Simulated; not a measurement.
This input for ScTe (antiNiAs structure) was spoiled on purpose:

```yaml
crystal:
  lattice:
    - [3.986576190208, 5.0000034649e-11, 0.0]
    - [-1.993288095148, 3.452476254818, 0.0]
    - [0.0, 0.0, 7.4970360073]
  atoms:
    - { symbol: Sc, position: [0.3333333333333, 0.6666666666667, 0.25] }
    - { symbol: Sc, position: [0.6666666666667, 0.3333333333333, 0.75] }
    - { symbol: Te, position: [0.0, 0.0, 0.0] }
    - { symbol: Te, position: [0.0, 0.0, 0.5] }
basis:
  ecutwfc: 420
  ecutrho_ratio: 4
kpoints:
  mp_grid: { grid: [10, 10, 6] }
hamiltonian:
  xc: pbe
scf:
  max_iter: 80
output:
  forces: true
  stress: true
```

Launched as:
```sh
dft run input.yaml --threads 2 --pin off --max-ram 2662MiB --backend cpu --events-out ev --progress --plain --runs-dir out
```

**Question.** What is wrong with it?

**Answer.** No occupation method. Against the sound input: scf.occupations: {"method": "gaussian", "width": 0.05} → null (the cap on iterations is only a precaution).

What the program printed:

```
Error: YAML parse error: `scf.occupations.method` is required: fixed only where the cell keeps a band gap throughout the run, explicit beside scf.occupations.values (under evaluate: without them), else a smearing such as fermi_dirac (scf.occupations.width is optional; its entry in the input reference gives the default)
```

The input was refused before any iteration. Run time: 0.03 s on 2 threads of Arm Neoverse V1, on a shared host, peak memory 0.022 GiB. The run before the change (PBE, 420 eV, 10×10×6 mesh) gave:

| run | P (GPa) | gap on the mesh (eV) | cell moment (μB) | largest force component (eV/Å) |
| --- | --- | --- | --- | --- |
| sound | 0.0 | metal | – | 0.000 |

The compound is reported in the structure type of the start.
